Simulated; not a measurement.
## Orderings of BeCd2S3 on the zinc blende lattice

Method: DFT PBE, scalar-relativistic, plane waves, PAW. Settings: cutoff 420 eV, Γ-centred meshes spaced at most about 0.3 Å⁻¹ (2π included), Gaussian smearing. No spin polarisation.

Temperature and zero-point effects are left out. Each row is a relaxed arrangement of Be and Cd on shared sites of the zinc blende type. The column n gives the unlike atoms among the 12 nearest shared sites, averaged over those sites; energies count from the lowest row.

| row | space group | source | atoms | n (of 12) | V (Å³/atom) | gap on mesh (eV) | ΔE (meV/atom) |
| --- | --- | --- | --- | --- | --- | --- | --- |
| 1 | P3m1 (No. 156) | invented | 6 | 4.00 | 21.95 | 1.54 | 94 |
| 2 | I-4m2 (No. 119) | invented | 6 | 5.33 | 21.63 | 1.61 | ? |
| 3 | Cc (No. 9) | invented | 12 | 6.67 | 21.37 | 1.82 | 0 |
| 4 | Imm2 (No. 44) | invented | 6 | 6.67 | 21.51 | 1.67 | 13 |

The cell of row 2:

```cif
data_structure
_symmetry_space_group_name_H-M 'P 1'
_symmetry_Int_Tables_number 1
_cell_length_a 9.1286
_cell_length_b 9.1286
_cell_length_c 9.1286
_cell_angle_alpha 155.590
_cell_angle_beta 155.590
_cell_angle_gamma 34.792
_cell_volume 129.77
loop_
_atom_site_label
_atom_site_type_symbol
_atom_site_fract_x
_atom_site_fract_y
_atom_site_fract_z
_atom_site_occupancy
Be1 Be 0.00000 0.00000 0.00000 1
Cd1 Cd 0.65617 0.65617 0.00000 1
Cd2 Cd 0.34383 0.34383 0.00000 1
S1 S 0.43860 0.93860 0.50000 1
S2 S 0.06140 0.56140 0.50000 1
S3 S 0.75000 0.25000 0.50000 1
```

Question: Estimate the missing energy, and say where the row ranks.

Answer: 48 meV/atom, above row 4 and below row 1. The energy falls with n on the whole, though n alone doesn't fix it. Rows 3 and 4 share n and still differ by 13 meV/atom, so farther pairs, strain or a change of electronic state count too. Row 2: Be has 4 S at 2.21 Å; around Cd lie 4 S at 2.53–2.54 Å; S on a site of symmetry 2mm has 2 Be at 2.21 Å and 2 Cd at 2.54 Å; S on a site of symmetry -4m2 is surrounded by 4 Cd at 2.53 Å.

Kohn–Sham gaps at this level usually fall short of measured ones. The lowest form computed is outside the table: Cmc2_1, 16 meV/atom below the lowest row. Only small cells were tried; in real samples the shared sites are often disordered. Some structure types and database cells were kept out of the candidates from the start, so a known form may be missing.
